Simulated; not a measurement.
Molecular dynamics on a 2×2×1 supercell (16 atoms) of AlBAs2 (ordering on zincblende), relaxed with r2SCAN. Forces come from PBE in a plane-wave code: a Langevin thermostat at fixed volume, 200 K, steps of 1 fs. Computed, non-magnetic; the trajectory is short and the cell small, so nothing here is a converged average. The structure comes from a prototype and may be hypothetical.

```yaml
crystal:
  lattice:
    - [7.3217670868, 0.0, 0.0]
    - [0.0, 7.3217670868, 0.0]
    - [0.0, 0.0, 5.4129837993]
  atoms:
    - { symbol: B, position: [0.0, 0.0, 0.0] }
    - { symbol: As, position: [0.0, 0.25, 0.2128693898] }
    - { symbol: Al, position: [0.25, 0.25, 0.5] }
    - { symbol: As, position: [0.25, 0.0, 0.7871306102] }
    - { symbol: B, position: [0.0, 0.5, 0.0] }
    - { symbol: As, position: [0.0, 0.75, 0.2128693898] }
    - { symbol: Al, position: [0.25, 0.75, 0.5] }
    - { symbol: As, position: [0.25, 0.5, 0.7871306102] }
    - { symbol: B, position: [0.5, 0.0, 0.0] }
    - { symbol: As, position: [0.5, 0.25, 0.2128693898] }
    - { symbol: Al, position: [0.75, 0.25, 0.5] }
    - { symbol: As, position: [0.75, 0.0, 0.7871306102] }
    - { symbol: B, position: [0.5, 0.5, 0.0] }
    - { symbol: As, position: [0.5, 0.75, 0.2128693898] }
    - { symbol: Al, position: [0.75, 0.75, 0.5] }
    - { symbol: As, position: [0.75, 0.5, 0.7871306102] }
kpoints:
  mp_grid: { grid: [2, 2, 2] }
hamiltonian:
  xc: pbe
scf:
  occupations: { method: fermi_dirac, width: 0.02 }
md:
  ensemble: nvt_langevin
  temperature: 200
  timestep: 1.0
  n_steps: 40
  initial_velocities: maxwell_boltzmann
  seed: 3153
```

Run as `dft run input.yaml --threads 4 --pin off --max-ram 3686MiB --backend cpu --events-out ev --progress --plain --runs-dir out`.

Q: It ran on 4 threads of Arm Neoverse N1, on a shared host. About how long did it take, and what peak of host memory did it reach?

A: About 2.6 min, with a peak of 1.1 GiB.

Q: How do temperature and energy develop?

A: The temperature starts at 188 K, is lowest at step 19 (64 K, 19 fs) and ends at 167 K. The atoms start on their lattice sites with kinetic energy alone, so much of it first passes into potential energy. By the last step the atoms have moved 0.07 Å in the root mean square, the drift of the whole cell taken out, 0.12 Å at most.
```csv
step,t (fs),T (K),free energy F from step 0 (meV/atom),kinetic energy (meV/atom),largest force (eV/Å)
0,0,188,0.0,24.2,0.18
1,1,180,0.1,23.3,0.27
2,2,178,0.4,23.0,0.36
3,3,170,1.0,21.9,0.45
4,4,173,1.7,22.4,0.54
5,5,176,2.6,22.7,0.63
6,6,171,3.6,22.1,0.72
7,7,161,4.8,20.9,0.80
8,8,159,6.2,20.5,0.89
9,9,160,7.6,20.6,0.97
10,10,146,9.1,18.8,1.05
11,11,144,10.6,18.6,1.12
12,12,121,12.1,15.6,1.20
13,13,119,13.4,15.4,1.26
14,14,108,14.6,13.9,1.32
15,15,104,15.6,13.5,1.38
16,16,89,16.3,11.5,1.43
17,17,83,16.8,10.7,1.46
18,18,71,17.1,9.2,1.48
19,19,64,17.3,8.2,1.49
20,20,65,17.3,8.4,1.49
21,21,67,17.0,8.7,1.49
22,22,77,16.6,10.0,1.47
23,23,89,16.1,11.5,1.46
24,24,98,15.6,12.7,1.44
25,25,105,15.0,13.6,1.42
26,26,109,14.4,14.1,1.40
27,27,130,13.6,16.8,1.37
28,28,142,13.0,18.3,1.32
29,29,145,12.4,18.7,1.28
30,30,144,12.0,18.6,1.25
31,31,159,11.7,20.6,1.20
32,32,158,11.4,20.4,1.16
33,33,172,11.3,22.2,1.11
34,34,172,11.3,22.2,1.05
35,35,169,11.3,21.9,0.99
36,36,174,11.6,22.5,0.94
37,37,172,12.1,22.3,0.93
38,38,165,12.7,21.3,0.94
39,39,178,13.5,23.0,0.93
40,40,167,14.4,21.6,0.92
```

Positions (Å) and forces (eV/Å) at step 40:
```
B   -0.035   0.031  -0.043    -0.067   0.037   0.180
As  -0.017   1.837   1.131     0.112   0.416   0.017
Al   1.807   1.808   2.717     0.200   0.072  -0.239
As   1.801  -0.016   4.290     0.063   0.350  -0.242
B    0.000   3.757   0.024     0.013  -0.864  -0.182
As   0.037   5.539   1.121    -0.068   0.152   0.184
Al   1.849   5.526   2.742     0.016  -0.658  -0.167
As   1.843   3.627   4.330    -0.151   0.389  -0.825
B    3.684  -0.009  -0.102    -0.285  -0.312   0.613
As   3.673   1.730   1.099    -0.494   0.614   0.211
Al   5.459   1.882   2.654     0.251   0.312   0.128
As   5.461   0.072   4.176     0.376  -0.606   0.329
B    3.665   3.606   0.004    -0.004   0.311   0.313
As   3.662   5.504   1.146     0.224  -0.280  -0.298
Al   5.535   5.508   2.666    -0.319   0.041   0.153
As   5.481   3.701   4.279     0.132   0.027  -0.175
```
